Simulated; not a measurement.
## Relaxing palladium (bcc)

These are results of DFT, revPBE, plane waves (420 eV) with PAW, scalar-relativistic, not measurements. (PAW data from PBE, frozen cores regenerated.)

k-point mesh 14×14×14, Fermi-Dirac smearing 0.1 eV, no spin polarisation. Cell and atoms relax.

Starting structure:

```yaml
crystal:
  lattice:
    - [-1.54367, 1.54367, 1.54367]
    - [1.54367, -1.54367, 1.54367]
    - [1.54367, 1.54367, -1.54367]
  atoms:
    - { symbol: Pd, position: [0.00000, 0.00000, 0.00000] }
```

**Question.** What cell does the relaxation end in?

**Answer.** Im-3m with a = 3.162 Å; 15.81 Å³ per atom against 14.71 at the start (7.4 %).

**Question.** How much energy does the relaxation gain?

**Answer.** 40.6 meV per atom.

Timing: the revPBE relaxation behind this took 1.6 s of wall time on 2 threads of Intel Xeon 6975P-C (Granite Rapids). The host was shared with other jobs. The program was a development build.
